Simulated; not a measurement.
An ordered 4-atom cell of CuLaS₂ on the rocksalt lattice (R-3m), relaxed with r2SCAN in a PAW code. It is trigonal, R-3m (No. 166); conventional cell a = 4.132 Å, c = 17.109 Å, 21.08 Å³ an atom. Around Cu lie 6 S at 2.70 Å; around La lie 6 S at 2.87 Å; around S lie 3 Cu at 2.70 Å and 3 La at 2.87 Å.

The axes x, y and z are those of this cell:
```yaml
crystal:
  lattice:
    - [2.06599, 1.19280, 5.70306]
    - [-2.06599, 1.19280, 5.70306]
    - [0.00000, -2.38560, 5.70306]
  atoms:
    - { symbol: Cu, position: [0.00000, 0.00000, 0.00000] }
    - { symbol: La, position: [0.50000, 0.50000, 0.50000] }
    - { symbol: S, position: [0.25966, 0.25966, 0.25966] }
    - { symbol: S, position: [0.74034, 0.74034, 0.74034] }
```

Unstrained: PBE gives an indirect gap of 1.460 eV, from k = (1/4, -1/2, -1/4) to F; the least direct gap is 1.774 eV at Γ–F (0.50 of the way from Γ). r2SCAN gives an indirect gap of 1.664 eV, from k = (1/4, -1/2, -1/4) to F; the least direct gap is 2.014 eV at k = (1/8, -1/2, -1/2). Meshes: PBE 8×8×8, r2SCAN 8×8×8. Strains are changes of length per length. After each strain the atoms were relaxed again with r2SCAN within the symmetry that the strain leaves, so tilts or polar shifts that break it weren't tested; points keep the names that they have in the unstrained zone. Note: simulated data, non-magnetic, for a generated structure that need not be the stable one.

(1) Estimate what biaxial +5.72 % in x and y, z held does to the gap.

Answers

(1) r2SCAN: the gap goes from 1.664 to 2.010 eV (+0.346 eV); the edges go from (1/4, -1/2, -1/4) → F to (1/4, -1/2, -1/4) → (1/4, 1/4, -1/2). The r2SCAN energy rises by 67.3 meV an atom.

The runs are scalar-relativistic, without spin-orbit coupling.

Where an edge lies off the special points, it is a point of the mesh or the k point where a search put PBE's edge or least direct gap, reused for the other functionals, whose own edges may lie a little apart.

Coordinates of k points refer to the reciprocal vectors of the primitive cell of the runs.

Cost: 6 timed runs behind this (inputs of 4 atoms) took 6.5 to 91 s of wall time each (median 18 s), on 2 to 4 threads (processor not recorded). Of these: PBE band structure, 6.5 s on 2 threads; r2SCAN single point (2 runs), 16 s each on 2 to 4 threads; PBE relaxation, 19 s on 2 threads; r2SCAN relaxation, 29 s on 2 threads. Each time covers all that its run computed. The program was a development build.
